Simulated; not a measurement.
# Calculated with an electronic-structure code: BaAg2SnSe4, settings compared

input.yaml:

```yaml
crystal:
  lattice:
    - [-3.703905, 4.218409, 3.562027]
    - [3.703905, -4.218409, 3.562027]
    - [3.703905, 4.218409, -3.562027]
  atoms:
    - { symbol: Ba, position: [0.0, 0.0, 0.0] }
    - { symbol: Sn, position: [0.5, 0.0, 0.5] }
    - { symbol: Ag, position: [0.2041, 0.5, 0.7041] }
    - { symbol: Ag, position: [0.7959, 0.5, 0.2959] }
    - { symbol: Se, position: [0.5335, 0.3959, 0.5262] }
    - { symbol: Se, position: [0.8697, 0.0073, 0.4738] }
    - { symbol: Se, position: [0.4665, 0.9927, 0.8624] }
    - { symbol: Se, position: [0.1303, 0.6041, 0.1376] }
  symmetry: { tolerance: 0.0003 }
kpoints:
  mp_grid: { grid: [4, 4, 4], shift: [0, 0, 0] }
magnetization:
  spin_polarized: false
scf:
  occupations: { method: fermi_dirac }
hamiltonian:
  pseudopotentials: { kind: paw }
  xc: pbe
basis:
  ecutwfc: 420
output:
  forces: true
  stress: true
  eigenvalues: true
relax:
  max_steps: 40
  cell: {}
```

Launch command:

```bash
dft run input.yaml --threads 1 --pin off --max-ram 2560MiB --backend cpu --events-out ev --progress --plain --runs-dir out
```

Origin of the cell: a known structure type with other elements, at an estimated volume, so it need not be a known compound.

The smearing width isn't typed, so it takes its default of 0.1 eV.

Output of this run (shortened):

```
Pseudopotentials: kind: paw
Pseudopotential: Ba, paw, valence charge 10, recommended cutoff 420 eV (normal), Ba.paw
Pseudopotential: Sn, paw, valence charge 14, recommended cutoff 420 eV (normal), Sn.paw
Pseudopotential: Ag, paw, valence charge 19, recommended cutoff 420 eV (normal), Ag.paw
Pseudopotential: Se, paw, valence charge 16, recommended cutoff 420 eV (normal), Se.paw
Functional definition: PBE
  exchange = pbe_x(kappa = kappa, mu = beta*pi^2/3)
  correlation = pbe_c(beta = beta)
Crystal: 8 atoms, lattice volume = 222.621 Å³
Basis set: ecut = 420 eV, 4333 PW (Γ), exchange–correlation on 90×90×90 points (8 copies of the dense FFT grid, shifted against one another)
Bands: 76, of which v1, the nominal top of the filled ones, is band 63 counted from 1 (62 counted from 0)
Symmetry: 4 space group operations
[… 10 lines left out …]
Initial density: superposition of atomic densities (neutral atoms: chi_scale 0, normalization atom), corrected by the library's trained network
Functional: x = pbe(κ = 0.804, μ = 0.219515), c = pbe(β = 0.066725)
SCF iter   1: F=—  HF=-49036.887025 eV  Δρ=1.04e-3  dr2=3.85e-3  defer=10
SCF iter   2: F=—  HF=-49036.890568 eV  Δρ=6.17e-4  dr2=6.48e-4  defer=11
SCF iter   3: F=—  HF=-49036.891059 eV  Δρ=3.54e-4  dr2=2.39e-4  defer=11
SCF iter   4: F=—  HF=-49036.891360 eV  Δρ=8.12e-5  dr2=3.32e-5  defer=11
SCF iter   5: F=—  HF=-49036.891332 eV  Δρ=4.35e-5  dr2=1.44e-5  defer=11
SCF iter   6: F=—  HF=-49036.891337 eV  Δρ=2.19e-5  dr2=3.36e-6  defer=11
SCF iter   7: F=—  HF=-49036.891337 eV  Δρ=1.65e-5  dr2=1.09e-6  defer=11
SCF iter   8: F=—  HF=-49036.891337 eV  Δρ=6.28e-6  dr2=2.44e-7  defer=11
SCF iter   9: F=-49036.891337 eV  HF=-49036.891337 eV  Δρ=2.85e-6  dr2=5.14e-8
relax step   1: F+E_penalty+E_count = -49036.891337 eV  Δ(F+E_penalty+E_count) = +0.000e0 eV  max|allowed force component| = 5.643e-1 eV/Å  Δτ_max = 0.0000 Å  P = +3.196 GPa  Ω = 222.621 Å³ […]
relax step   2: F+E_penalty+E_count = -49037.061678 eV  Δ(F+E_penalty+E_count) = -1.703e-1 eV  max|allowed force component| = 2.432e-1 eV/Å  Δτ_max = 0.0896 Å  P = -0.910 GPa  Ω = 235.361 Å³ […]
relax step   3: F+E_penalty+E_count = -49037.101852 eV  Δ(F+E_penalty+E_count) = -4.017e-2 eV  max|allowed force component| = 9.804e-2 eV/Å  Δτ_max = 0.0705 Å  P = -0.229 GPa  Ω = 233.466 Å³ […]
relax step   4: F+E_penalty+E_count = -49037.109365 eV  Δ(F+E_penalty+E_count) = -7.513e-3 eV  max|allowed force component| = 1.179e-1 eV/Å  Δτ_max = 0.1520 Å  P = +0.352 GPa  Ω = 233.659 Å³ […]
relax step   5: F+E_penalty+E_count = -49037.116921 eV  Δ(F+E_penalty+E_count) = -7.556e-3 eV  max|allowed force component| = 3.704e-2 eV/Å  Δτ_max = 0.0863 Å  P = +0.027 GPa  Ω = 234.398 Å³ […]
relax step   6: F+E_penalty+E_count = -49037.118511 eV  Δ(F+E_penalty+E_count) = -1.590e-3 eV  max|allowed force component| = 2.267e-2 eV/Å  Δτ_max = 0.0166 Å  P = -0.002 GPa  Ω = 234.576 Å³ […]
relax step   7: F+E_penalty+E_count = -49037.119804 eV  Δ(F+E_penalty+E_count) = -1.293e-3 eV  max|allowed force component| = 7.230e-3 eV/Å  Δτ_max = 0.0160 Å  P = +0.022 GPa  Ω = 235.166 Å³ […]
relax step   8: F+E_penalty+E_count = -49037.120071 eV  Δ(F+E_penalty+E_count) = -2.667e-4 eV  max|allowed force component| = 4.433e-3 eV/Å  Δτ_max = 0.0059 Å  P = -0.002 GPa  Ω = 235.372 Å³ […]
relax step   9: F+E_penalty+E_count = -49037.120197 eV  Δ(F+E_penalty+E_count) = -1.264e-4 eV  max|allowed force component| = 3.263e-3 eV/Å  Δτ_max = 0.0037 Å  P = +0.008 GPa  Ω = 235.224 Å³ […]
relax step  10: F+E_penalty+E_count = -49037.121993 eV  Δ(F+E_penalty+E_count) = -1.796e-3 eV  max|allowed force component| = 3.493e-3 eV/Å  Δτ_max = 0.0000 Å  P = +0.001 GPa  Ω = 235.224 Å³  stress off target by 7.37e-3 GPa […]
SCF 10 converged in 9 iterations: F = -49037.121993 eV  dr2 = 7.46e-11
basis re-selected at this cell: Δ(F+E_penalty+E_count) = -1.796e-3 eV, ΔP = -0.007 GPa vs the last step (what re-selecting the basis moved, of the pressure what is left beyond the Pulay corre […]
SCF converged after 9 iterations
Free energy (F): -49037.121993 eV
Harris-Foulkes:  -49037.121993 eV  (|F-HF|=1.16e-10)
Internal energy: -49037.115125 eV  (E = F + TS)
E sigma→0 (E₀):  -49037.118559 eV
Entropy (-TS):   -0.006868 eV (-0.858 meV/atom)
Fermi energy:    8.559885 eV
--- Per-component energies (eV) ---
  E_band       = -2493.889050
  E_kinetic    = 1882.801095
  E_local      = -19294.783732  (includes V_loc(G=0)·N_el)
  E_nonlocal   = -2194.520884
  E_hartree    = 9275.892111
  E_xc         = -1334.545457
  E_vxc        = -1090.667035  (∫ρ·V_xc dr)
  E_paw        = -24817.795666  (= ΣΔE_a)
  E_vpaw       = -348.500765  (= ΣTr[D̂ρ^β])
  E_aug_tail   = -0.001719  (compensation charges beyond the density's cutoff)
  E_ewald      = -12554.160873
  E_smearing   = -0.006868  (= −TS)
  Σ components = -49037.121993   (vs F -49037.121993, Δ=0.00e0)
--- Forces (eV/Å), atoms counted from 1 ---
  atom   1  Ba     0.000000     0.000000     0.000000
  atom   2  Sn     0.000000     0.000000     0.000000
  atom   3  Ag     0.000000     0.001875     0.000000
  atom   4  Ag     0.000000    -0.001875     0.000000
  atom   5  Se     0.000658     0.001364    -0.003493
  atom   6  Se    -0.000658    -0.001364    -0.003493
  atom   7  Se     0.000658    -0.001364     0.003493
  atom   8  Se    -0.000658     0.001364     0.003493
  max |Σ_I F_I| component: 5.20e-18 eV/Å
--- Stress (GPa, compression-positive) ---
        0.007372       0.000000       0.000000
        0.000000      -0.004048       0.000000
        0.000000       0.000000      -0.000098
  P = ⅓ Tr σ = 0.0011 GPa (0.011 kbar)
--- Relaxed structure (9 steps of the walk, 9 accepted, 1 SCFs on fresh bases) ---
  F+E_penalty+E_count = -49037.121993 eV   max|allowed force component| = 3.493e-3 eV/Å   (the final SCF, on the basis selected at the relaxed cell)
  cell:  # Å, volume = 235.2238 Å³
    - [-3.846486, 4.273352, 3.577573]
    - [3.846486, -4.273352, 3.577573]
    - [3.846486, 4.273352, -3.577573]
  atoms:
    - { symbol: Ba, position: [0.0, -1.302e-19, 0.0] }
    - { symbol: Sn, position: [0.5, -1.302e-19, 0.5] }
    - { symbol: Ag, position: [0.178002, 0.5, 0.678002] }
    - { symbol: Ag, position: [0.821998, 0.500000, 0.321998] }
    - { symbol: Se, position: [0.531240, 0.399266, 0.516712] }
    - { symbol: Se, position: [0.882553, 0.014528, 0.483288] }
    - { symbol: Se, position: [0.468760, 0.985472, 0.868025] }
    - { symbol: Se, position: [0.117447, 0.600734, 0.131975] }
```

The same input was run again with these changes:

1. `hamiltonian.xc` pbe → lda; `scf.occupations.method` fermi_dirac → cold; `scf.occupations.width` default → 0.3
2. `kpoints.mp_grid.grid` [4, 4, 4] → [5, 5, 5]; `accuracy` default → high
3. `basis.ecutwfc` 420 → "450 eV"
4. `relax.f_tol` default → 0.001; `relax.max_displacement` default → 0.1

| run | end | SCF iterations | volume (Å³/atom) | max force component (eV/Å) | moment (μB) | ΔE(σ→0) (meV/atom) |
| --- | --- | --- | --- | --- | --- | --- |
| base | converged | 86 | 29.40 | 0.003 | – | 0 |
| 1 | converged | 60 | 26.08 | 0.001 | – | – |
| 2 | converged | 75 | 29.42 | 0.004 | – | 0.11 |
| 3 | converged | 87 | 29.39 | 0.003 | – | -0.46 |
| 4 | converged | 85 | 29.41 | 0.001 | – | 0.00 |

Energies are compared only where functional, datasets, charge and starting cell are the same.

Not properties of the system: run 1 (too coarse or loose: `scf.occupations.width` = 0.3).

Caveats of the base run: the k mesh is coarse if the cell is a metal; the relaxation held the start's symmetry, so the end may be a saddle point.

Run 1: wide smearing.

Time of the base run: 5.9 min on 1 thread of Intel(R) Xeon(R) Platinum 8375C CPU @ 2.90GHz (Ice Lake), on a shared host, peak memory 0.7 GiB, from the program's own first density.
